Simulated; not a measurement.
## BiS: convergence with smearing width

BiS:

```
Bi S
1.0
     4.00294    0.00000    0.00000
     0.00000    4.00294    0.00000
     0.00000    0.00000    4.00294
Bi S
1 1
Direct
  0.49026 0.49025 0.49822
  0.99951 0.99795 0.00444
```

The cell was built by a generator and needn't be a form met in nature.

The cell isn't the ideal one: atoms moved at random, drawn with an rms of 0.05 Å.

| Quantity | Value |
| --- | --- |
| Program | unnamed code |
| Task | convergence study |
| Functional | PBE |
| Potentials or basis | SPMS NC |
| Cutoff | 544 eV (not typed: the program's choice for these potentials) |
| k mesh | 5 × 5 × 5 |
| Occupations | fermi-dirac, width 0.3 eV |
| Spin | no spin polarisation |

These are the settings of the first run; the series varies smearing width, with any setting tied to it.

Hardware: 2 threads of Arm Neoverse V1 (shared host).

Problem. The values tried are 0.3 eV, 0.2 eV, 0.15 eV, 0.1 eV, 0.05 eV, 0.025 eV, 0.01 eV, 0.005 eV, loosest first. From which on does the pressure stay within 0.1 GPa of the tightest run that finished?

Solution. From 0.025 eV on.

```csv
smearing width,"energy less the tightest run, at zero smearing (meV/atom)",pressure (GPa),largest force (eV/Å),SCF cycles,CPU time (s),peak memory (GiB)
0.3 eV,-31.94,-10.16,0.112,7,7.6,0.33
0.2 eV,-24.39,-10.52,0.114,7,7.3,0.33
0.15 eV,-17.13,-10.60,0.114,7,7.2,0.33
0.1 eV,-8.96,-10.65,0.113,7,7.2,0.33
0.05 eV,-2.50,-10.74,0.111,8,7.5,0.33
0.025 eV,-0.90,-10.89,0.108,8,7.5,0.33
0.01 eV,-0.31,-10.97,0.107,8,7.7,0.33
0.005 eV,0.00,-10.98,0.108,8,7.8,0.33
```

Against the tightest run, the energy stays within 1 meV/atom from 0.025 eV on; the largest force stays within 0.005 eV/Å from 0.05 eV on. Narrower smearing needs a denser k mesh, so at a fixed mesh the narrowest width isn't the most accurate. The tightest run that finished is the yardstick and may itself not be fully converged.
